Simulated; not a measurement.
**Calculated with an electronic-structure code: LiVO2, settings compared**

Launch command:

```bash
dft run input.yaml --threads 1 --pin off --max-ram 2560MiB --backend cpu --events-out ev --progress --plain --runs-dir out
```

The input file (plane waves):

```yaml
crystal:
  lattice:
    - [4.918194, 0.0, 0.0]
    - [-0.952065, 5.175379, 0.0]
    - [0.0, 0.0, 18.22979291]
  atoms:
    - { symbol: V, position: [0.646654, 0.457385, 0.49236868], spin: 1.4 }
    - { symbol: O, position: [0.035568, 0.691052, 0.50640855], spin: -0.3 }
    - { symbol: O, position: [0.325427, 0.254519, 0.4662697] }
    - { symbol: Li, position: [0.420056, 0.953369, 0.5337303] }
kpoints:
  mp_grid: { grid: [4, 4, 1], shift: [0.5, 0.5, 0.0] }
magnetization:
  spin_polarized: true
scf:
  occupations: { method: fermi_dirac, width: 0.0109 }
hamiltonian:
  pseudopotentials: { kind: paw }
  xc: pbe
efield:
  axis: 3
  dipole_correction: true
  amplitude: -0.095
basis:
  ecutwfc: 420
output:
  forces: true
  stress: true
  eigenvalues: true
```

Origin of the cell: a slab in vacuum, so it need not be a known compound.

Output of this run (shortened):

```
SCF iter   1: F=—  HF=-4250.036802 eV  Δρ=2.92e-2  dr2=1.79e1  dr2_m=5.44e-1  M=2.000 μB ∫|m|=2.601 μB  p=-0.041 e·Å  D=-1.61e-2 V/Å  ΔV_dip=0.29 eV  dr2_dipole=1.80e-1  V_vac-E_F(+/−)=5.55/6.76 eV
SCF iter   2: F=—  HF=-4248.075209 eV  Δρ=1.63e-2  dr2=2.54e0  dr2_m=3.61e-1  M=2.000 μB ∫|m|=2.673 μB  p=0.092 e·Å  D=3.57e-2 V/Å  ΔV_dip=-0.65 eV  dr2_dipole=2.08e-2  V_vac-E_F(+/−)=4.81/6.97 eV  defer=8  κ⁻¹=1.0e0(r=1)
SCF iter   3: F=—  HF=-4248.617437 eV  Δρ=7.67e-3  dr2=1.06e0  dr2_m=2.39e-2  M=2.000 μB ∫|m|=2.750 μB  p=0.139 e·Å  D=5.41e-2 V/Å  ΔV_dip=-0.99 eV  dr2_dipole=1.11e-2  V_vac-E_F(+/−)=4.44/6.93 eV  defer=8  κ⁻¹=5.1e-2(r=2)
SCF iter   4: F=—  HF=-4248.647186 eV  Δρ=4.34e-3  dr2=2.99e-1  dr2_m=2.89e-3  M=2.000 μB ∫|m|=2.862 μB  p=0.199 e·Å  D=7.78e-2 V/Å  ΔV_dip=-1.42 eV  dr2_dipole=1.03e-3  V_vac-E_F(+/−)=3.88/6.80 eV  defer=8  κ⁻¹=5.6e-3(r=3)
SCF iter   5: F=—  HF=-4248.645299 eV  Δρ=2.41e-3  dr2=4.96e-2  dr2_m=4.89e-3  M=2.000 μB ∫|m|=3.023 μB  p=0.235 e·Å  D=9.15e-2 V/Å  ΔV_dip=-1.67 eV  dr2_dipole=1.11e-5  V_vac-E_F(+/−)=3.42/6.59 eV  defer=8  κ⁻¹=5.6e-3(r=3)
[… 8 lines left out …]
SCF iter  14: F=—  HF=-4248.695492 eV  Δρ=1.05e-5  dr2=9.72e-7  dr2_m=2.07e-7  M=2.000 μB ∫|m|=3.093 μB  p=0.233 e·Å  D=9.09e-2 V/Å  ΔV_dip=-1.66 eV  dr2_dipole=1.51e-12  V_vac-E_F(+/−)=3.20/6.36 eV  defer=8  κ⁻¹=1.6e-5(r=8)
SCF iter  15: F=—  HF=-4248.695493 eV  Δρ=6.16e-6  dr2=1.52e-7  dr2_m=5.76e-8  M=2.000 μB ∫|m|=3.092 μB  p=0.233 e·Å  D=9.09e-2 V/Å  ΔV_dip=-1.66 eV  dr2_dipole=5.86e-10  V_vac-E_F(+/−)=3.20/6.36 eV  defer=8  κ⁻¹=9.4e-6(r=8)
SCF iter  16: F=—  HF=-4248.695493 eV  Δρ=3.99e-6  dr2=7.55e-8  dr2_m=1.97e-8  M=2.000 μB ∫|m|=3.091 μB  p=0.233 e·Å  D=9.09e-2 V/Å  ΔV_dip=-1.66 eV  dr2_dipole=1.40e-10  V_vac-E_F(+/−)=3.20/6.36 eV  defer=8  κ⁻¹=3.6e-6(r=8)
SCF iter  17: F=—  HF=-4248.695493 eV  Δρ=1.77e-6  dr2=2.00e-8  dr2_m=2.73e-9  M=2.000 μB ∫|m|=3.091 μB  p=0.233 e·Å  D=9.09e-2 V/Å  ΔV_dip=-1.66 eV  dr2_dipole=2.42e-10  V_vac-E_F(+/−)=3.20/6.36 eV  defer=8  κ⁻¹=1.5e-5(r=8)
SCF iter  18: F=-4248.695493 eV  HF=-4248.695493 eV  Δρ=1.28e-6  dr2=1.07e-8  dr2_m=1.48e-9  M=2.000 μB ∫|m|=3.091 μB  p=0.233 e·Å  D=9.09e-2 V/Å  ΔV_dip=-1.66 eV  dr2_dipole=4.07e-11  V_vac-E_F(+/−)=3.20/6.36 eV
SCF 1 converged in 18 iterations: F = -4248.695493 eV  dr2 = 1.07e-8
this state was not tested for a lower state beside it, because the mixer in use, unlike msr1, does not test its closes by its own steps (another_mixer; see scf.mixing.algorithm and scf.lower_state_search)
SCF converged after 18 iterations
Magnetization: 2.0000 μB (15.0000 up, 13.0000 down)
Absolute magnetization: 3.0912 μB (∫|ρ↑−ρ↓|, with the PAW one-centre terms)
Spin contamination: 0.1552 ħ² per cell (⟨S²⟩ above its minimum at these occupations)
Per-site moments (μB) at R_I (Å): [(1.430326, 0.743834), (-0.277062, 0.863794), (-0.195129, 0.743834), (0.013914, 0.875744)]
Free energy (F): -4248.695493 eV
Harris-Foulkes:  -4248.695493 eV  (|F-HF|=3.19e-9)
Internal energy: -4248.695492 eV  (E = F + TS)
E sigma→0 (E₀):  -4248.695493 eV
Entropy (-TS):   -0.000001 eV (-0.000 meV/atom)
Fermi energy:    -3.657004 eV
Dipole field:    D = 0.090895 V/Å  (p = 0.233081 e·Å, saw-weighted, corrected)
Work function:   not extracted (applied field tilts the vacuum); planar V_es + V_field profile in the machine report
Levels:          The Fermi level and band energies are counted from a zero that moves with the ramp; work functions are not
--- Per-component energies (eV) ---
  E_band       = -634.706571
  E_kinetic    = 690.919049
  E_local      = -9576.355461  (includes V_loc(G=0)·N_el)
  E_nonlocal   = 19.849063
  E_hartree    = 4434.510390
  E_xc         = -281.443361
  E_vxc        = -357.277332  (∫ρ·V_xc dr)
  E_paw        = -1449.319999  (= ΣΔE_a)
  E_vpaw       = -281.462064  (= ΣTr[D̂ρ^β])
  E_aug_tail   = 0.004911  (compensation charges beyond the density's cutoff)
[… 6 lines left out …]
--- Forces (eV/Å), atoms counted from 1 ---
  atom   1  V      0.281441     0.319262    -1.038949
  atom   2  O     -2.431882    -1.665026     0.420367
  atom   3  O      3.724976     1.588522     1.596783
  atom   4  Li    -1.574537    -0.242744    -0.978178
  max |Σ_I F_I| component: 2.33e-5 eV/Å
--- Stress (GPa, compression-positive) ---
       -5.091082      -2.561038      -1.236769
       -2.561036      -1.343315      -0.471272
       -1.236772      -0.471266      -0.479973
  P = ⅓ Tr σ = -2.3048 GPa (-23.048 kbar)
```

The same input was run again with these changes:

1. `scf.n_extra_bands` default → 16; `kpoints.mp_grid.grid` [4, 4, 1] → [3, 3, 1]; `magnetization` { spin_polarized: true } → default (starts: off); typed moments: none
2. `scf.mixing.algorithm` default → broyden; `scf.mixing.beta` default → 0.05; `hamiltonian.xc` pbe → hf
3. `scf.occupations.width` 0.0109 → default; `scf.occupations.method` fermi_dirac → tetrahedron; `scf.mixing.algorithm` default → msr1; `scf.mixing.beta` default → 0.05; `scf.mixing.ndim` default → 16
4. `basis.ecutwfc` 420 → "520 ev"; `scf.max_iter` default → 100

| run | end | SCF iterations | P (GPa) | max force component (eV/Å) | moment (μB) | ΔE(σ→0) (meV/atom) |
| --- | --- | --- | --- | --- | --- | --- |
| base | converged | 18 | -2.30 | 3.725 | 2.00 | 0 |
| 1 | converged | 21 | -2.49 | 4.025 | – | 247.83 |
| 2 | cut by time | 95 | – | – | – | – |
| 3 | converged | 26 | -2.30 | 3.725 | 2.00 | 0.00 |
| 4 | input refused | 0 | – | – | – | – |

Energies are compared only where functional, datasets, charge and starting cell are the same.

Not properties of the system: run 1 (too coarse or loose: `kpoints.mp_grid.grid` = [3, 3, 1], spin switched off).

Caveats of the base run: one start, so the magnetic state may not be the lowest; stress and pressure are means over slab and vacuum.

Run 1: no spin polarisation, so a magnetic state may lie lower; the exchange-correlation potential is rough where the density is thin; the k mesh is coarse if the cell is a metal.
Run 3: forces and stress under tetrahedra may miss the slope of the energy; the exchange-correlation potential is rough where the density is thin.

The base run ran for 17 s on 1 thread of Intel(R) Xeon(R) 6975P-C (Granite Rapids), with other jobs on the host, peak memory 0.69 GiB, from the program's own first density.
